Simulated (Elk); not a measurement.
## Turning relativity up and down in Re (bcc type)

```
Re
1.0
    -1.55223    1.55223    1.55223
     1.55223   -1.55223    1.55223
     1.55223    1.55223   -1.55223
Re
1
Direct
  0.00000 0.00000 0.00000
```

The cell is a prototype at a set volume, not relaxed; it needn't be the stable phase.

Computed with Elk 11.2.3 (with local patches); functional PBE, scalar-relativistic. Settings: a Γ-centred 17×17×17 k mesh, Fermi–Dirac smearing of 0.082 eV, R·Kmax = 7.5, lmax = 8, sphere radii Re 2.41 bohr, no spin polarisation. Methods: all-electron APW+lo with Dirac cores.

Spin–orbit coupling is left out of the bands (the Dirac cores keep it), which matters for the heavy atoms. Elk's basis wasn't converged run by run.

The speed of light is multiplied by the factor in the first column at a fixed cell: 100 is the non-relativistic limit, and factors under 1 make relativity stronger than in nature. Core levels are depths below the Fermi level (valence top where gapped); d and s states are counted within 12 eV under the Fermi level.

```csv
c/c0,"N(EF), interpolated DOS (states/eV/atom)",Re 4s (eV),Re 4p splitting (eV),centre of filled d (eV),filled s in the sphere (e),"sphere electrons − Z, Re"
0.8,1.00,672.2,133.83,-3.68,0.51,-2.158
0.9,1.04,624.4,96.01,-3.60,0.44,-2.142
1,?,594.8,72.96,-3.54,0.40,-2.126
5,?,500.1,2.32,?,0.29,-2.026
100,1.26,496.9,0.01,-3.31,0.29,-2.021
```

Task: Give the missing entry: row "1", column "N(EF), interpolated DOS (states/eV/atom)".

Result: 1.07.

Task: Fill in "N(EF), interpolated DOS (states/eV/atom)" for the row "5".

Result: 1.25.

Task: Fill in "centre of filled d (eV)" for the row "5".

Result: -3.32.

Timing: 5 timed runs behind this took 31 to 35 s of wall time each (median 31 s), on one thread of Arm Neoverse V1. Launch command: `OMP_NUM_THREADS=1 elk`. The hosts were shared, so the times are rough.
